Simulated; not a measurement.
## TaCoS₃: competing structures

The calculation used DFT PBE, scalar-relativistic, plane waves, PAW. Settings: cutoff 420 eV, Γ-centred meshes spaced at most about 0.3 Å⁻¹, and about 0.25 Å⁻¹ or finer for metals (2π included), Gaussian smearing. Spin is collinear.

The zero of energy is the elements' standard structures at the same level; no fitted shifts are applied.

Temperature and zero-point effects are left out. Only the structures computed here compete, so a lower one can exist. These runs have no spin–orbit coupling, which can matter for Ta. No Hubbard U is applied to the 3d shell of Co. The reference form of S is held partly by dispersion forces, which this level lacks. The magnetic state reached may not be the lowest.

Invented guesses were relaxed alike, and ends that match in structure, energy and magnetic state were merged. ΔE counts from the first row. Coordination counts S atoms around Co and Ta (those within 1.25 times the shortest such distance or 1.15 times the sum of covalent radii; the shortest distance is added where it is long for a bond). The ends were matched against large subsets of the Crystallography Open Database and the Materials Project, so a missing match doesn't prove that a structure is unreported.

```csv
#,reached from,type and space group,atoms,Å³/atom,coordination,ΔE (meV/atom),gap on mesh (eV),moments,in databases
1,random cell,"cubic perovskite, Pm-3m (No. 221)",5,21.8,"Ta 6, Co 12 from 3.4 Å",0,0.00,"parallel, 2.4 μB",no match
2,RbCuBr3 type (Pm-3m),"cubic perovskite, Pm-3m (No. 221)",5,16.1,"Ta 12, Co 6",204,0.00,"opposed, unequal moments (Ta -0.8, Co +0.3 μB)",no match
3,random cell,P6/mmm (No. 191),5,22.4,"Ta 6, Co 12 from 3.5 Å",504,0.00,"parallel, 1.6 μB",no match
```

The lowest: Space group Pm-3m (No. 221), cubic, a = 4.780 Å. Around Ta lie 6 S at 2.39 Å; Co is surrounded by 12 S at 3.38 Å (long contacts); S has 2 Ta at 2.39 Å, 4 Co at 3.38 Å and 8 S at 3.38 Å. Its energy over the elements is +0.23 eV/atom. The separate elements lie lower, so it is unstable against them. An observed structure of this formula, if there is one, may be missing.

```
CELL_PARAMETERS angstrom
4.77987 0.00000 0.00000
0.00000 4.77987 0.00000
0.00000 0.00000 4.77987
ATOMIC_POSITIONS crystal
Ta 0.00000 0.00000 0.00000
Co 0.50000 0.50000 0.50000
S 0.50000 0.00000 0.00000
S 0.00000 0.50000 0.00000
S 0.00000 0.00000 0.50000
```

The second: Space group Pm-3m (No. 221), cubic, a = 4.320 Å. Around Ta lie 12 S at 3.05 Å; Co has 6 S at 2.16 Å; S is surrounded by 2 Co at 2.16 Å, 4 Ta at 3.05 Å and 8 S at 3.05 Å. Counting S atoms around Co and Ta, the first has Ta 6, Co 12 from 3.4 Å and the second has Ta 12, Co 6. Cells relaxed within their symmetry can be saddle points.

```cif
data_structure
_symmetry_space_group_name_H-M 'Pm-3m'
_symmetry_Int_Tables_number 221
_cell_length_a 4.3200
_cell_length_b 4.3200
_cell_length_c 4.3200
_cell_angle_alpha 90.000
_cell_angle_beta 90.000
_cell_angle_gamma 90.000
_cell_volume 80.62
loop_
_atom_site_label
_atom_site_type_symbol
_atom_site_symmetry_multiplicity
_atom_site_Wyckoff_symbol
_atom_site_fract_x
_atom_site_fract_y
_atom_site_fract_z
_atom_site_occupancy
Ta1 Ta 1 b 0.50000 0.50000 0.50000 1
Co1 Co 1 a 0.00000 0.00000 0.00000 1
S1 S 3 d 0.50000 0.00000 0.00000 1
```

Some structure types and database cells were kept out of the candidates from the start, so a known form may be missing.
